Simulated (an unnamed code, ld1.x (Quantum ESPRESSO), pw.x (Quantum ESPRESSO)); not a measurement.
## What a changed setting does to a pw.x run (bcc Al)

Potential: ultrasoft, ld1.x (Quantum ESPRESSO) 7.5, PBE; core [Ne], reference 3s2 3p1; waves: 3s (bound): rcut 1.70, rcutus 1.90 bohr; 3s channel at 1 Ry: rcut 1.70, rcutus 1.90 bohr; 3p (bound): rcut 1.50, rcutus 1.85 bohr; 3p channel at 3.9 Ry: rcut 1.50, rcutus 1.85 bohr; 3d channel at 0.35 Ry: rcut 1.60, rcutus 1.95 bohr; local part: all-electron potential smoothed inside 1.80 bohr (lloc = -1); core correction: none; augmentation: PSQ, inside the norm-conserving radii.

The reference run (k-mesh 14³, cutoffs 40/320 Ry, Fermi–Dirac 0.01 Ry, mixing_beta 0.4, conv_thr 1e-9, no spin) gives 0.91 GPa at 16.945 Å³/atom, where all-electron LAPW gives 0.07 GPa. This run, with its own iteration cap, changes ecutwfc to 5, a wrong or extreme entry chosen on purpose.

```
&control
  calculation='scf', prefix='x', pseudo_dir='./', outdir='./tmp', tstress=.true., disk_io='none'
/
&system
  ibrav=0, nat=1, ntyp=1, ecutwfc=5, ecutrho=320, nbnd=8,
  occupations='smearing', smearing='fd', degauss=0.01
/
&electrons
  conv_thr=1e-09, mixing_beta=0.4, electron_maxstep=70
/
ATOMIC_SPECIES
Al 1.0 Al.UPF
CELL_PARAMETERS angstrom
  -1.61805716 1.61805716 1.61805716
  1.61805716 -1.61805716 1.61805716
  1.61805716 1.61805716 -1.61805716
ATOMIC_POSITIONS crystal
Al 0.0000 0.0000 0.0000
K_POINTS automatic
14 14 14 0 0 0
```

```bash
pw.x < Al.scf.in > Al.scf.out
```

Q: How does the run end?

A: It stops with "cdiaghg: S matrix not positive definite".

```
Message from routine setup:
     using ibrav=0 with symmetry is DISCOURAGED, use correct ibrav instead
     lattice parameter (alat)  =       5.2961  a.u.
     unit-cell volume          =     114.3505 (a.u.)^3
     number of electrons       =         3.00
     number of Kohn-Sham states=            8
     kinetic-energy cutoff     =       5.0000  Ry
     charge density cutoff     =     320.0000  Ry
     scf convergence threshold =      1.0E-09
     Exchange-correlation= PBE
     number of k points=   104  Fermi-Dirac smearing, width (Ry)=  0.0100
     iteration #  1     ecut=     5.00 Ry     beta= 0.40
     Error in routine cdiaghg (30):
     S matrix not positive definite
```

The run took about 0.3 s on one core of a shared host (Neoverse-V2, 96 threads, 742 GiB, load 44).
